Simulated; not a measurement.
A run of the program:

Contents of input.yaml:

```yaml
crystal:
  lattice:
    - [2.9485508, 0.0, 0.0]
    - [-1.4742754, 2.5535199, 0.0]
    - [0.0, 0.0, 5.81008227]
  atoms:
    - { symbol: Zr, position: [0.0, 0.0, 0.38862889] }
    - { symbol: As, position: [0.0, 0.0, 0.98608461] }
hamiltonian:
  xc: revpbe
  pseudopotentials: { kind: paw }
kpoints:
  mp_grid: { grid: [10, 10, 5] }
scf:
  occupations: { method: fermi_dirac, width: 0.05 }
output:
  forces: true
  stress: true
  eigenvalues: true
  write_density: true
  write_potential: true
  elf: true
  volumetric_format: npy
relax:
  f_tol: 0.01
  max_steps: 40
  cell: { stress_tol: 0.05 }
```

Potentials or basis: built-in PAW.

Run with:

```bash
$ dft run input.yaml --threads 2 --pin off --max-ram 5632MiB --backend cpu --events-out ev --progress --plain --runs-dir out
```

Hardware: 2 threads of AMD EPYC 9R45 96-Core Processor (Zen 5), on a shared host.

How long does it take, and how much memory?

Run time: 4.5 s on 2 threads of AMD EPYC 9R45 96-Core Processor (Zen 5), with other jobs on the host, peak memory 0.45 GiB. Counts: scf iterations 45, plane waves 895, k points 42, bands 18, ion steps 7.
